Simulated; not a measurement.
This run works on a generated trial structure, not on a known crystal.

Input and command of a plane-wave DFT calculation:

```yaml
crystal:
  lattice:
    - [4.24980426, 0.0, 0.0]
    - [-2.12490213, 3.68043919, 0.0]
    - [0.0, 0.0, 18.0]
  atoms:
    - { symbol: Ga, position: [0.33333333, 0.66666667, 0.395] }
    - { symbol: Ga, position: [0.0, 0.0, 0.605] }
    - { symbol: As, position: [0.0, 0.0, 0.395] }
    - { symbol: As, position: [0.33333333, 0.66666667, 0.605] }
  periodic: [true, true, false]
basis:
  ecutwfc: 420
kpoints:
  mp_grid: { grid: [6, 6, 1] }
hamiltonian:
  xc: pbe
  dispersion: d3bj
scf:
  occupations: { method: gaussian, width: 0.1 }
  lower_state_search: "off"
output:
  forces: true
  stress: true
  eigenvalues: true
relax:
  adjacent_minimum: "off"
  f_tol: 0.04
  max_steps: 70
  cell: { stress_2d_tol: 0.16 }
```

```bash
dft run input.yaml --threads 1 --pin off --max-ram 2560MiB --backend cpu --events-out ev --progress --plain --runs-dir out
```

Processor: Intel(R) Xeon(R) Processor @ 2.50GHz (Skylake/Cascade Lake), 1 thread, on a host shared with other jobs.

Problem. Estimate time, memory and problem size.

Solution. About 4.2 min, peak memory 0.67 GiB. It solves 34 bands at 7 k points (after reduction by symmetry) with about 8601 plane waves (on the last cell), in 76 SCF iterations over 11 ionic steps.
